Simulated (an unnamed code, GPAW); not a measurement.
# Geometry or basis: what sets the conductance of pyrimidine-2,5-dithiol between two Pt chains

Wanted: T(E) of pyrimidine-2,5-dithiol between two Pt chains at a relaxed geometry in two programs, beside the unrelaxed structure.

Method: unnamed-code plane waves; relaxation of the junction with the lead ends held; PAW set soft_1, in the first sound run; inputs show where later runs differ, in GPAW 26.7.0 and the unnamed code.

## Step 1: Starting point

The cell holds 26 atoms: 16 Pt, 2 S, 4 C, 2 N and 2 H. Cell: a = 14.663 Å, b = 9.000 Å, c = 43.903 Å, α = 90.0°, β = 90.0°, γ = 90.0°. Regions: left lead, 8 atoms (8 Pt); channel, 10 atoms (2 S, 4 C, 2 N and 2 H); right lead, 8 atoms (8 Pt). Vacuum lies along a and b. The structure is stacked along c, and the current runs across the ab planes.

## Step 2: Relaxation

Transmission follows bond lengths closely, so the atoms between the held lead ends are relaxed first, from a slightly shaken start that lets symmetry break.

input.yaml

```yaml
crystal:
  lattice:
    - [14.6630218235, 0.0, 0.0]
    - [0.0, 9.0, 0.0]
    - [0.0, 0.0, 43.9030420512]
  atoms:
    - { symbol: Pt, position: [0.5, 0.5, 0.0273329579] }
    - { symbol: Pt, position: [0.5, 0.5, 0.0819988737] }
    - { symbol: Pt, position: [0.5, 0.5, 0.1366647895] }
    - { symbol: Pt, position: [0.5, 0.5, 0.1913307053] }
    - { symbol: Pt, position: [0.5, 0.5, 0.2459966211] }
    - { symbol: Pt, position: [0.5, 0.5, 0.3006625369] }
    - { symbol: Pt, position: [0.4960613893, 0.4899373492, 0.356117325] }
    - { symbol: Pt, position: [0.5031973939, 0.5044317246, 0.4097008176] }
    - { symbol: S, position: [0.3498002402, 0.5144911768, 0.4294656354] }
    - { symbol: C, position: [0.3582733179, 0.5470876564, 0.4686409332] }
    - { symbol: "N", position: [0.4431214008, 0.5566677758, 0.4796437076] }
    - { symbol: "N", position: [0.2780341474, 0.5589678175, 0.4826486782] }
    - { symbol: C, position: [0.4397595124, 0.5799903895, 0.5100409298] }
    - { symbol: C, position: [0.2870354945, 0.5815584722, 0.5145611009] }
    - { symbol: H, position: [0.5144395438, 0.588223808, 0.5191167968] }
    - { symbol: H, position: [0.2174696634, 0.6022894972, 0.5259576765] }
    - { symbol: C, position: [0.3724956201, 0.5934903528, 0.5284011579] }
    - { symbol: S, position: [0.3749996124, 0.6223130141, 0.5688168583] }
    - { symbol: Pt, position: [0.503367439, 0.503004253, 0.5921245983] }
    - { symbol: Pt, position: [0.5007587414, 0.5011609938, 0.644054653] }
    - { symbol: Pt, position: [0.5, 0.5, 0.6993374631] }
    - { symbol: Pt, position: [0.5, 0.5, 0.7540033789] }
    - { symbol: Pt, position: [0.5, 0.5, 0.8086692947] }
    - { symbol: Pt, position: [0.5, 0.5, 0.8633352105] }
    - { symbol: Pt, position: [0.5, 0.5, 0.9180011263] }
    - { symbol: Pt, position: [0.5, 0.5, 0.9726670421] }
kpoints:
  mp_grid: { grid: [1, 1, 2] }
hamiltonian:
  xc: pbe
  pseudopotentials: { kind: paw, paw: { folder: soft_1 } }
scf:
  occupations: { method: fermi_dirac, width: 0.1 }
relax:
  f_tol: 0.03
  max_steps: 80
  constraints: [{ sites: [0, 1, 2, 3, 4, 5, 20, 21, 22, 23, 24, 25] }]
```

The run is started by

```sh
$ dft run input.yaml --threads 4 --pin off --max-ram 8192MiB --backend cpu --events-out ev --progress --plain --runs-dir out
```

Numbers of over 12 decimals in the logs are rounded to 6 here.

What it wrote:

```text
Engine: dft, x86_64-unknown-linux-gnu
Pseudopotentials: kind: paw
Pseudopotential: Pt, paw, valence charge 18, recommended cutoff 420 eV (normal), soft_1/Pt.paw
Pseudopotential: S, paw, valence charge 6, recommended cutoff 420 eV (normal), soft_1/S.paw
Pseudopotential: C, paw, valence charge 4, recommended cutoff 420 eV (normal), soft_1/C.paw
Pseudopotential: N, paw, valence charge 5, recommended cutoff 420 eV (normal), soft_1/N.paw
Pseudopotential: H, paw, valence charge 1, recommended cutoff 420 eV (normal), soft_1/H.paw
Functional definition: PBE
  parameter kappa = 0.804
  parameter beta = 0.066725
  exchange = pbe_x(kappa = kappa, mu = beta*pi^2/3)
  correlation = pbe_c(beta = beta)
Crystal: 26 atoms, lattice volume = 5793.761 Å³
Basis set: ecut = 420 eV, 113109 PW (Γ), exchange–correlation on 200×128×600 points (8 copies of the dense FFT grid, shifted against one another)
Bands: 197, of which v1, the nominal top of the filled ones, is band 164 counted from 1 (163 counted from 0)
Symmetry: 1 space group operations
Space group: P1 (ITA 1), of the structure as read, at distance tolerance 1.8e-4 Å
k-points: 2
Non-local potential: Pt, projectors of the file, l = 0: 3, l = 1: 2, l = 2: 2, l = 3: 1
Non-local potential: S, projectors of the file, l = 0: 2, l = 1: 2, l = 2: 1
Non-local potential: C, projectors of the file, l = 0: 2, l = 1: 2, l = 2: 1
Non-local potential: N, projectors of the file, l = 0: 2, l = 1: 2, l = 2: 1
Non-local potential: H, projectors of the file, l = 0: 2, l = 1: 1
PAW form: soft (Blöchl's): semilocal exchange-correlation on the pseudo side does not see the compensation charge
PAW one-centre angular grid: Pt, 590 points (default); XC on 64 Gauss nodes
PAW one-centre angular grid: S, 110 points (default); XC on 64 Gauss nodes
PAW one-centre angular grid: C, 110 points (default); XC on 64 Gauss nodes
PAW one-centre angular grid: N, 110 points (default); XC on 64 Gauss nodes
PAW one-centre angular grid: H, 110 points (default); XC on 64 Gauss nodes
Initial density: superposition of atomic densities (neutral atoms: chi_scale 0, normalization atom)
Initial wavefunctions: pseudopotential atomic-orbital guess
Functional: x = pbe(κ = 0.804, μ = 0.219515), c = pbe(β = 0.066725)
SCF iter   1: F=—  HF=-203971.400651 eV  |F-HF|=—  |Δ(HF+E_count)|=         —  Δρ=2.88e-2  dr2=8.87e1  ethr=3.10e-3  ⟨swp⟩=7.5  Hψ=1798  notcnv=0  defer=6
preconditioner: auto → LDOS  [metal: Δε(μ)=0.052 eV  Ē_g=5.293 eV  σ=0.100 eV  W_gap=0.13  n_scr=468 (ndim 8)  ℏωp=6.8 eV  f_vac=0.826  D(μ)=22.85/eV (n_scr^D=58)  β→1.0]
SCF iter   2: F=—  HF=-204056.946793 eV  |F-HF|=—  |Δ(HF+E_count)|=    8.55e1  Δρ=6.39e-2  dr2=1.90e3  ethr=3.10e-3  ⟨swp⟩=9.0  Hψ=1598  notcnv=0  defer=22  recentre
SCF iter   3: F=—  HF=-203962.560219 eV  |F-HF|=—  |Δ(HF+E_count)|=    9.44e1  Δρ=1.48e-2  dr2=1.58e1  ethr=3.10e-3  ⟨swp⟩=4.0  Hψ=1197  notcnv=0  defer=35
SCF iter   4: F=—  HF=-203959.647120 eV  |F-HF|=—  |Δ(HF+E_count)|=    2.91e0  Δρ=3.99e-3  dr2=3.28e0  ethr=3.10e-3  ⟨swp⟩=4.5  Hψ=751  notcnv=0  defer=17
SCF iter   5: F=—  HF=-203959.336246 eV  |F-HF|=—  |Δ(HF+E_count)|=   3.11e-1  Δρ=2.03e-3  dr2=2.00e0  ethr=1.00e-3  ⟨swp⟩=3.0  Hψ=696  notcnv=0  defer=22
SCF iter   6: F=—  HF=-203959.178816 eV  |F-HF|=—  |Δ(HF+E_count)|=   1.57e-1  Δρ=1.25e-3  dr2=7.94e-1  ethr=6.08e-4  ⟨swp⟩=1.0  Hψ=454  notcnv=0  defer=22
SCF iter   7: F=—  HF=-203959.072333 eV  |F-HF|=—  |Δ(HF+E_count)|=   1.06e-1  Δρ=7.31e-4  dr2=1.17e-1  ethr=2.42e-4  ⟨swp⟩=2.0  Hψ=583  notcnv=0  defer=22
SCF iter   8: F=—  HF=-203959.051263 eV  |F-HF|=—  |Δ(HF+E_count)|=   2.11e-2  Δρ=6.89e-4  dr2=1.21e-1  ethr=3.57e-5  ⟨swp⟩=2.0  Hψ=688  notcnv=0  defer=23
SCF iter   9: F=—  HF=-203959.052944 eV  |F-HF|=—  |Δ(HF+E_count)|=   1.68e-3  Δρ=5.43e-4  dr2=8.59e-2  ethr=3.57e-5  ⟨swp⟩=2.0  Hψ=432  notcnv=0  defer=23
SCF iter  10: F=—  HF=-203959.044183 eV  |F-HF|=—  |Δ(HF+E_count)|=   8.76e-3  Δρ=1.52e-4  dr2=1.44e-3  ethr=2.62e-5  ⟨swp⟩=2.0  Hψ=552  notcnv=0  defer=23
SCF iter  11: F=—  HF=-203959.043169 eV  |F-HF|=—  |Δ(HF+E_count)|=   1.01e-3  Δρ=5.60e-5  dr2=5.18e-4  ethr=4.38e-7  ⟨swp⟩=2.0  Hψ=598  notcnv=0  defer=22
SCF iter  12: F=—  HF=-203959.043190 eV  |F-HF|=—  |Δ(HF+E_count)|=   2.15e-5  Δρ=2.80e-5  dr2=1.45e-4  ethr=1.58e-7  ⟨swp⟩=1.0  Hψ=369  notcnv=0  defer=22
SCF iter  13: F=—  HF=-203959.043200 eV  |F-HF|=—  |Δ(HF+E_count)|=   9.41e-6  Δρ=1.35e-5  dr2=2.69e-5  ethr=4.42e-8  ⟨swp⟩=1.5  Hψ=371  notcnv=0  defer=22
SCF iter  14: F=-203959.043202 eV  HF=-203959.043203 eV  |F-HF|=1.26e-6  |Δ(HF+E_count)|=   3.93e-6  Δρ=6.44e-6  dr2=5.36e-6  ethr=6.86e-9  ⟨swp⟩=4.0  Hψ=1137  notcnv=0
SCF 1 converged in 14 iterations: F = -203959.043202 eV  dr2 = 5.36e-6
  greatest PAW one-centre occupation: 1.000 electrons in one spin orbital (limit 2), on the Pt atom at site 19 (counted from 0), in its partial waves of l = 0
relax step   1: F+E_penalty+E_count = -203959.04320221 eV  Δ(F+E_penalty+E_count) = +0.000e0 eV  max|allowed force component| = 9.366e0 eV/Å  Δτ_max = 0.0000 Å  (14 SCF iters, dr2 threshold 2.25e-5 eV, accepted)
Initial density: handed on by an earlier stage of this run
Initial wavefunctions: those handed on with the density
iter 1 solved again at ethr=1.16e-3 eV; its pass at ethr=3.10e-3 eV (dr2=3.80e0 eV) is discarded
SCF iter   1: F=—  HF=-203960.730707 eV  |F-HF|=—  |Δ(HF+E_count)|=         —  Δρ=5.59e-3  dr2=3.20e0  ethr=1.16e-3  ⟨swp⟩=1.0  Hψ=1275  notcnv=0  defer=21
preconditioner: auto → LDOS  [metal: Δε(μ)=0.049 eV  Ē_g=5.436 eV  σ=0.100 eV  W_gap=0.12  n_scr=468 (ndim 8)  ℏωp=6.8 eV  f_vac=0.835  D(μ)=29.99/eV (n_scr^D=98)  β→1.0]
SCF iter   2: F=—  HF=-203960.628500 eV  |F-HF|=—  |Δ(HF+E_count)|=   1.02e-1  Δρ=2.62e-3  dr2=5.56e-1  ethr=9.75e-4  ⟨swp⟩=2.0  Hψ=680  notcnv=0  defer=21
SCF iter   3: F=—  HF=-203960.537315 eV  |F-HF|=—  |Δ(HF+E_count)|=   9.12e-2  Δρ=1.17e-3  dr2=1.56e-1  ethr=1.70e-4  ⟨swp⟩=2.0  Hψ=741  notcnv=0  defer=21
SCF iter   4: F=—  HF=-203960.504562 eV  |F-HF|=—  |Δ(HF+E_count)|=   3.28e-2  Δρ=3.17e-4  dr2=1.09e-2  ethr=4.77e-5  ⟨swp⟩=2.0  Hψ=674  notcnv=0  defer=21
SCF iter   5: F=—  HF=-203960.502710 eV  |F-HF|=—  |Δ(HF+E_count)|=   1.85e-3  Δρ=1.35e-4  dr2=2.48e-3  ethr=3.31e-6  ⟨swp⟩=2.0  Hψ=563  notcnv=0  defer=21
SCF iter   6: F=—  HF=-203960.502793 eV  |F-HF|=—  |Δ(HF+E_count)|=   8.25e-5  Δρ=6.35e-5  dr2=5.09e-4  ethr=7.58e-7  ⟨swp⟩=2.0  Hψ=381  notcnv=0  defer=21
SCF iter   7: F=-203960.502809 eV  HF=-203960.502806 eV  |F-HF|=3.53e-6  |Δ(HF+E_count)|=   1.33e-5  Δρ=2.16e-5  dr2=6.93e-5  ethr=3.05e-8  ⟨swp⟩=3.0  Hψ=1504  notcnv=0
[...]
relax step  12: F+E_penalty+E_count = -203961.56932608 eV  Δ(F+E_penalty+E_count) = -2.095e-2 eV  max|allowed force component| = 7.552e-2 eV/Å  Δτ_max = 0.1348 Å  (8 SCF iters, dr2 threshold 2.42e-5 eV, accepted)
relax step  13: F+E_penalty+E_count = -203961.57244313 eV  Δ(F+E_penalty+E_count) = -3.117e-3 eV  max|allowed force component| = 1.039e-1 eV/Å  Δτ_max = 0.0935 Å  (10 SCF iters, accepted)
relax step  14: F+E_penalty+E_count = -203961.57422035 eV  Δ(F+E_penalty+E_count) = -1.777e-3 eV  max|allowed force component| = 6.548e-2 eV/Å  Δτ_max = 0.0831 Å  (9 SCF iters, dr2 threshold 1.15e-6 eV, accepted)
relax step  15: F+E_penalty+E_count = -203961.57528876 eV  Δ(F+E_penalty+E_count) = -1.068e-3 eV  max|allowed force component| = 5.302e-2 eV/Å  Δτ_max = 0.0415 Å  (8 SCF iters, dr2 threshold 1.70e-6 eV, accepted)
relax step  16: F+E_penalty+E_count = -203961.57658680 eV  Δ(F+E_penalty+E_count) = -1.298e-3 eV  max|allowed force component| = 4.480e-2 eV/Å  Δτ_max = 0.0486 Å  (8 SCF iters, dr2 threshold 1.12e-6 eV, accepted)
relax step  17: F+E_penalty+E_count = -203961.57733191 eV  Δ(F+E_penalty+E_count) = -7.451e-4 eV  max|allowed force component| = 4.022e-2 eV/Å  Δτ_max = 0.0667 Å  (8 SCF iters, dr2 threshold 1.32e-6 eV, accepted)
relax step  18: F+E_penalty+E_count = -203961.57810513 eV  Δ(F+E_penalty+E_count) = -7.732e-4 eV  max|allowed force component| = 4.282e-2 eV/Å  Δτ_max = 0.0927 Å  (9 SCF iters, dr2 threshold 1.16e-6 eV, accepted)
relax step  19: F+E_penalty+E_count = -203961.57872615 eV  Δ(F+E_penalty+E_count) = -6.210e-4 eV  max|allowed force component| = 5.178e-2 eV/Å  Δτ_max = 0.0536 Å  (8 SCF iters, dr2 threshold 1.48e-6 eV, accepted)
relax step  20: F+E_penalty+E_count = -203961.57928422 eV  Δ(F+E_penalty+E_count) = -5.581e-4 eV  max|allowed force component| = 5.189e-2 eV/Å  Δτ_max = 0.0929 Å  (8 SCF iters, dr2 threshold 2.68e-6 eV, accepted)
relax step  21: F+E_penalty+E_count = -203961.57943671 eV  Δ(F+E_penalty+E_count) = -1.525e-4 eV  max|allowed force component| = 3.607e-2 eV/Å  Δτ_max = 0.0153 Å  (6 SCF iters, dr2 threshold 2.69e-6 eV, accepted)
SCF iter   1: F=—  HF=-203961.580746 eV  |F-HF|=—  |Δ(HF+E_count)|=         —  Δρ=1.70e-4  dr2=9.55e-4  ethr=2.06e-6  ⟨swp⟩=3.0  Hψ=742  notcnv=0  defer=20
preconditioner: auto → LDOS  [metal: Δε(μ)=0.095 eV  Ē_g=5.484 eV  σ=0.100 eV  W_gap=0.23  n_scr=468 (ndim 8)  ℏωp=6.8 eV  f_vac=0.834  D(μ)=30.88/eV (n_scr^D=98)  β→1.0]
SCF iter   2: F=—  HF=-203961.580655 eV  |F-HF|=—  |Δ(HF+E_count)|=   9.13e-5  Δρ=7.07e-5  dr2=4.02e-4  ethr=2.91e-7  ⟨swp⟩=3.0  Hψ=749  notcnv=0  defer=20
SCF iter   3: F=—  HF=-203961.580598 eV  |F-HF|=—  |Δ(HF+E_count)|=   5.73e-5  Δρ=2.14e-5  dr2=4.45e-5  ethr=1.22e-7  ⟨swp⟩=3.0  Hψ=633  notcnv=0  defer=20
SCF iter   4: F=—  HF=-203961.579497 eV  |F-HF|=—  |Δ(HF+E_count)|=   1.10e-3  Δρ=9.14e-6  dr2=1.08e-5  ethr=1.36e-8  ⟨swp⟩=2.0  Hψ=610  notcnv=0  defer=20
SCF iter   5: F=—  HF=-203961.579500 eV  |F-HF|=—  |Δ(HF+E_count)|=   2.58e-6  Δρ=5.02e-6  dr2=3.15e-6  ethr=3.29e-9  ⟨swp⟩=2.0  Hψ=450  notcnv=0  defer=20
SCF iter   6: F=—  HF=-203961.579503 eV  |F-HF|=—  |Δ(HF+E_count)|=   3.21e-6  Δρ=2.36e-6  dr2=6.70e-7  ethr=9.60e-10  ⟨swp⟩=2.0  Hψ=441  notcnv=0  defer=20
SCF iter   7: F=-203961.579504 eV  HF=-203961.579504 eV  |F-HF|=2.29e-7  |Δ(HF+E_count)|=   5.51e-7  Δρ=7.34e-7  dr2=5.88e-8  ethr=3.05e-11  ⟨swp⟩=3.0  Hψ=1507  notcnv=0
SCF 22 converged in 7 iterations: F = -203961.579504 eV  dr2 = 5.88e-8
relax step  22: F+E_penalty+E_count = -203961.57950389 eV  Δ(F+E_penalty+E_count) = -6.719e-5 eV  max|allowed force component| = 1.881e-2 eV/Å  Δτ_max = 0.0053 Å  (7 SCF iters, accepted)
SCF converged after 7 iterations
Free energy (F): -203961.579504 eV
Harris-Foulkes:  -203961.579504 eV  (|F-HF|=2.29e-7)
Internal energy: -203960.526172 eV  (E = F + TS)
E sigma→0 (E₀):  -203961.052838 eV
Entropy (-TS):   -1.053332 eV (-40.513 meV/atom)
Fermi energy:    -4.512238 eV
--- Per-component energies (eV) ---
  E_band       = -10169.005560
  E_kinetic    = 10374.398389
  E_local      = -123394.474562  (includes V_loc(G=0)·N_el)
  E_nonlocal   = 3518.561882
  E_hartree    = 54691.645181
  E_xc         = -4166.124609
  E_vxc        = -4834.470870  (∫ρ·V_xc dr)
  E_paw        = -153635.405030  (= ΣΔE_a)
  E_vpaw       = -5216.323494  (= ΣTr[D̂ρ^β])
  E_aug_tail   = 0.017411  (compensation charges beyond the density's cutoff)
  E_ewald      = 8650.855167
  E_smearing   = -1.053332  (= −TS)
  E_closure    = 0.000000  (closes the sum)
  Σ components = -203961.579504   (vs F -203961.579504, Δ=0.00e0)
--- Forces (eV/Å), atoms counted from 1 ---
  atom   1  Pt     0.02938937    -0.00371338    -0.00294295
  atom   2  Pt     0.01204553     0.00434955    -0.00100515
  atom   3  Pt    -0.02002409     0.00639055     0.00151748
  atom   4  Pt    -0.06130751     0.00836363     0.05239925
  atom   5  Pt    -0.15658381     0.01976215    -0.06858256
  atom   6  Pt     0.19465811    -0.02850314    -0.27210249
  atom   7  Pt     0.00008807    -0.00004662    -0.00177527
  atom   8  Pt     0.00255703    -0.00017581    -0.00162073
  atom   9  S      0.00120637     0.00122205     0.00212770
  atom  10  C      0.00496723    -0.00388067    -0.00790584
  atom  11  N     -0.00454931     0.00422548     0.00520940
  atom  12  N     -0.00243021     0.00576374     0.01880937
  atom  13  C      0.00257286    -0.01219163    -0.00183451
  atom  14  C     -0.00158778    -0.00373982    -0.01369610
  atom  15  H     -0.00380475     0.00267579    -0.00482179
  atom  16  H      0.00059199     0.00009457    -0.00168890
  atom  17  C      0.00204304     0.00580180     0.01030472
  atom  18  S     -0.00055362    -0.00155393    -0.00556527
  atom  19  Pt    -0.00075133    -0.00003917    -0.00341232
  atom  20  Pt     0.00161586    -0.00051779     0.00205472
  atom  21  Pt     0.18174519    -0.05868351     0.28260526
  atom  22  Pt    -0.15032861     0.05850883     0.07019368
  atom  23  Pt    -0.07120939     0.02079784    -0.05955757
  atom  24  Pt    -0.01533647    -0.00355984    -0.00933180
  atom  25  Pt     0.02719167    -0.01454478     0.00223153
  atom  26  Pt     0.02807243    -0.00681137     0.00843739
  max |Σ_I F_I| component: 2.78e-4 eV/Å
--- Relaxed structure (22 steps of the walk, 22 accepted, 0 SCFs on fresh bases) ---
  F+E_penalty+E_count = -203961.57950389 eV   max|allowed force component| = 1.881e-2 eV/Å
  atoms:
    - { symbol: Pt, position: [0.500000, 0.500000, 0.027333] }
    - { symbol: Pt, position: [0.500000, 0.500000, 0.081999] }
    - { symbol: Pt, position: [0.500000, 0.500000, 0.1366647895] }
    - { symbol: Pt, position: [0.500000, 0.500000, 0.191331] }
    - { symbol: Pt, position: [0.500000, 0.500000, 0.245997] }
    - { symbol: Pt, position: [0.500000, 0.500000, 0.3006625369] }
    - { symbol: Pt, position: [0.405813, 0.521603, 0.344455] }
    - { symbol: Pt, position: [0.431296, 0.501822, 0.398684] }
    - { symbol: S, position: [0.318190, 0.512327, 0.430396] }
    - { symbol: C, position: [0.341387, 0.539095, 0.469296] }
    - { symbol: N, position: [0.425319, 0.532462, 0.482057] }
    - { symbol: N, position: [0.262336, 0.563265, 0.484408] }
    - { symbol: C, position: [0.429694, 0.555263, 0.511972] }
    - { symbol: C, position: [0.267602, 0.588049, 0.513984] }
    - { symbol: H, position: [0.497345, 0.549549, 0.522399] }
    - { symbol: H, position: [0.203713, 0.608822, 0.526113] }
    - { symbol: C, position: [0.351899, 0.588694, 0.530084] }
    - { symbol: S, position: [0.345072, 0.650416, 0.567696] }
    - { symbol: Pt, position: [0.440105, 0.587887, 0.603117] }
    - { symbol: Pt, position: [0.406321, 0.554525, 0.656528] }
    - { symbol: Pt, position: [0.500000, 0.500000, 0.699337] }
    - { symbol: Pt, position: [0.500000, 0.500000, 0.7540033789] }
    - { symbol: Pt, position: [0.500000, 0.500000, 0.808669] }
    - { symbol: Pt, position: [0.500000, 0.500000, 0.863335] }
    - { symbol: Pt, position: [0.500000, 0.500000, 0.918001] }
    - { symbol: Pt, position: [0.500000, 0.500000, 0.972667] }
```

The job ended after 9.4 min (4 threads of Intel Xeon Platinum 8375C at 2.90GHz (Ice Lake), shared host; peak memory 6.4 GiB).

Step by step:

```
step  energy less that of the first step (eV)  largest force component (eV/Å)
   1                                   0.0000                          9.3662
   2                                  -1.4596                          3.8082
   3                                  -1.7431                          2.1189
   4                                  -1.9585                          0.5003
   5                                  -2.0976                          0.2765
   6                                  -2.2268                          0.2739
   7                                  -2.3384                          0.1928
   8                                  -2.4255                          0.1400
   9                                  -2.4752                          0.1819
  10                                  -2.5016                          0.1220
  11                                  -2.5052                          0.2319
  12                                  -2.5261                          0.0755
  13                                  -2.5292                          0.1039
  14                                  -2.5310                          0.0655
  15                                  -2.5321                          0.0530
  16                                  -2.5334                          0.0448
  17                                  -2.5341                          0.0402
  18                                  -2.5349                          0.0428
  19                                  -2.5355                          0.0518
  20                                  -2.5361                          0.0519
  21                                  -2.5362                          0.0361
  22                                  -2.5363                          0.0188
```

The atoms that moved most (Å):

```
atom      dx      dy      dz  length
Pt20  -1.385   0.480   0.548   1.565
 Pt7  -1.323   0.285  -0.512   1.447
Pt19  -0.928   0.764   0.483   1.295
 Pt8  -1.054  -0.023  -0.484   1.160
 S18  -0.439   0.253  -0.049   0.509
  S9  -0.463  -0.019   0.041   0.466
 H15  -0.251  -0.348   0.144   0.452
 N11  -0.261  -0.218   0.106   0.356
```

Numbers from this step:

```
free energy         : -203961.5795 eV
smearing term TS    : 1.053 eV
symmetry operations : 1
```

The relaxation lowered the energy of the cell by 2.54 eV.

[end of part 1 of 5]

[Logs are printed without paths, hosts, clocks, repeated set-up lines and the standing remarks that a program may print on its own settings, such as how far it seeks lower states.]

[Hosts, paths, dates, database ids (printed as entryN), source tags and the programs' standing remarks are cut or masked in the printed files.]
